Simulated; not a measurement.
**Relaxing lutetium (omega (AlB2-type))**

Method: DFT, PBEsol, plane waves (420 eV) with PAW, scalar-relativistic. (PAW data from PBE, frozen cores regenerated.)

k-point mesh 7×7×9, Fermi-Dirac smearing 0.1 eV, no spin polarisation. Cell and atoms relax.

Starting structure:

```
Lu
1.0
     5.50342    0.00000    0.00000
    -2.75171    4.76610    0.00000
     0.00000    0.00000    3.37360
Lu
3
Direct
  0.00000 0.00000 0.00000
  0.33333 0.66667 0.50000
  0.66667 0.33333 0.50000
```

Question: The pressure at the start is -3.1 GPa. By how much does the volume change?

Answer: From 29.50 to 27.37 Å³ per atom, -7.2 %. The final cell has a = 5.324 Å, c = 3.344 Å (c/a = 0.628).

Question: How much energy does the relaxation gain?

Answer: 25.3 meV per atom.

Time and hardware: the PBEsol relaxation behind this (3 atoms in its input) took 28 s of wall time on 2 threads of Arm Neoverse V2. The host was shared, and the program was a development build.
